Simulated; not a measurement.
# LaSb: the cell at several levels of theory

One table from this session's results is given with a row withheld; the runs are named, their logs left out.

The runs shown are made with an electronic-structure code. PAW datasets, plane waves, zero pressure. The calculation is spin-unpolarised, and the structure need not be a phase that has been made.

**The cell**

Space group P6_3mc (No. 186), hexagonal; a = 5.511 Å, c = 8.999 Å in the conventional setting, 59.16 Å³ an atom. La has 4 Sb at 3.37 Å; Sb has 4 La at 3.37 Å.

The structure in full:

```
La Sb
1.0
     5.51054    0.00000    0.00000
    -2.75527    4.77226    0.00000
     0.00000    0.00000    8.99870
La Sb
2 2
Direct
  0.33333 0.66667 0.00000
  0.66667 0.33333 0.50000
  0.33333 0.66667 0.37500
  0.66667 0.33333 0.87500
```

Set-up of the first run:

The input, input.yaml:

```yaml
crystal:
  lattice:
    - [5.5105354247, 0.0, 0.0]
    - [-2.7552677123, 4.7722636662, 0.0]
    - [0.0, 0.0, 8.9987043485]
  atoms:
    - { symbol: La, position: [0.3333333333, 0.6666666667, 0.0] }
    - { symbol: La, position: [0.6666666667, 0.3333333333, 0.5] }
    - { symbol: Sb, position: [0.3333333333, 0.6666666667, 0.375] }
    - { symbol: Sb, position: [0.6666666667, 0.3333333333, 0.875] }
kpoints:
  mp_grid: { grid: [6, 6, 4] }
hamiltonian:
  xc: pbe
scf:
  occupations: { method: fermi_dirac, width: 0.02 }
relax:
  f_tol: 0.005
  cell: {}
```

Command:

```console
dft run input.yaml --threads 2 --pin off --max-ram 2211MiB --backend cpu --events-out ev --progress --plain --runs-dir out
```

Among the steps run: Relaxing with PBE; Relaxing with r2SCAN; Relaxing with PBEsol; Relaxation with LDA; Relaxing with HSE06.

One table of the session follows, with a row left open; its other results are not shown here.

| level | a (Å) | c (Å) | volume (Å³/atom) |
| --- | --- | --- | --- |
| PBE | 5.560 | 6.485 | 43.409 |
| r2SCAN | 5.555 | 6.501 | 43.437 |
| PBEsol | 5.484 | 6.397 | 41.647 |
| LDA | ? | ? | ? |
| HSE06 | 5.533 | 6.524 | 43.234 |

Q: Estimate the row for LDA from the others.

The run gave: a (Å): 5.435; c (Å): 6.350; volume (Å³/atom): 40.606. In the column «a (Å)» it is the lowest.

What this shows: From the start to the first minimum the volume moved by -26.6 %. LDA gives the smallest cell and r2SCAN the largest; they differ by 7.0 % in volume, a mean of 2.3 % in length. LDA's volume lies 6.5 % below PBE's. The meshes differ: PBE 6×6×4, r2SCAN 6×6×4, PBEsol 6×6×4, LDA 6×6×4, HSE06 6×6×2. The cell started from the wurtzite prototype, but the relaxation took it to the higher symmetry P6_3/mmc (No. 194), so the name no longer describes it.

Limits of these values: Warnings in the runs' records: structure snapped to symmetry.

Wall-clock times with 4 atoms in the input: LDA relaxation, 25 s; PBEsol relaxation, 27 s; r2SCAN relaxation, 43 s; PBE relaxation, 79 s; HSE06 relaxation, 6.5 min. They ran on 2 threads of Arm Neoverse V1. This isn't a like-for-like benchmark. The hosts were shared with other jobs. The program was a development build.
